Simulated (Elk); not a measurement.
**Band table of a virtual crystal with nuclear charges 3.66**

```
cell (Å)
  0.0000 1.8217 1.8217
  1.8217 0.0000 1.8217
  1.8217 1.8217 0.0000
atom  nuclear charge  fractional position
  1  3.66  0.0000 0.0000 0.0000
```

This is a prototype cell at a chosen volume, and whether it is the ground state is a separate question.

All numbers are PBE results (scalar-relativistic) from Elk 11.2.3 (with local patches), with a Γ-centred 18×18×18 k mesh, Fermi–Dirac smearing of 0.054 eV, R·Kmax = 7.5, lmax = 8, sphere radii Z=3.66 2.25 bohr, no spin polarisation. Methods: all-electron APW+lo with Dirac cores.

This run: fcc structure.

Fractional nuclear charges stand for the mean of neighbouring elements (virtual-crystal approximation).

Elk's basis wasn't converged run by run.

Path points, in fractions of the reciprocal vectors: Γ (0.000, 0.000, 0.000), X (0.500, 0.000, 0.500), U (0.625, 0.250, 0.625), K (0.375, 0.375, 0.750), L (0.500, 0.500, 0.500), W (0.500, 0.250, 0.750). The distance column jumps between branches of the path. Levels in eV from the Fermi level; bands 1 to 3, counted from the lowest band of the run. The gap is zero.

```
# k(1/Å) point b1 b2 b3
0.000 Γ -7.26 16.75 16.75
0.246 - -7.08 15.93 15.93
0.493 - -6.55 14.25 14.25
0.739 - -5.66 12.55 12.55
0.985 - -4.42 11.12 11.12
1.232 - -2.84 9.16 10.08
1.478 - -1.09 6.13 9.44
1.725 X -0.01 4.61 9.23
1.928 - 0.14 4.54 8.08
2.131 - 0.60 3.92 6.74
2.334 U 1.36 2.29 6.63
3.390 K 1.36 2.29 6.63
3.619 - 0.18 2.58 7.26
3.848 - -1.77 4.17 8.25
4.076 - -3.44 6.14 9.47
4.305 - -4.82 8.47 10.92
4.534 - -5.89 11.08 12.56
4.762 - -6.65 13.78 14.34
4.991 - -7.11 15.95 15.98
5.220 Γ -7.26 16.75 16.75
5.469 - -7.08 15.44 16.49
5.717 - -6.54 12.34 15.90
5.966 - -5.64 8.87 15.31
6.215 - -4.40 5.66 14.87
6.464 - -2.95 2.99 14.61
6.713 L -2.00 1.64 14.53
6.916 - -1.85 1.70 13.96
7.120 - -1.40 1.86 12.44
7.323 - -0.64 2.11 10.14
7.526 - 0.40 2.39 7.78
7.729 - 1.69 2.63 5.65
7.933 W 2.72 2.72 4.33
8.148 - 1.53 4.24 4.37
8.364 - 0.67 4.47 6.05
8.579 - 0.16 4.57 8.02
8.795 X -0.01 4.61 9.23
```

Run time: the Elk run behind this took 12 s of wall time on one thread of Arm Neoverse N1. The command was `OMP_NUM_THREADS=1 elk`. The host was shared with other jobs, which can slow a run.
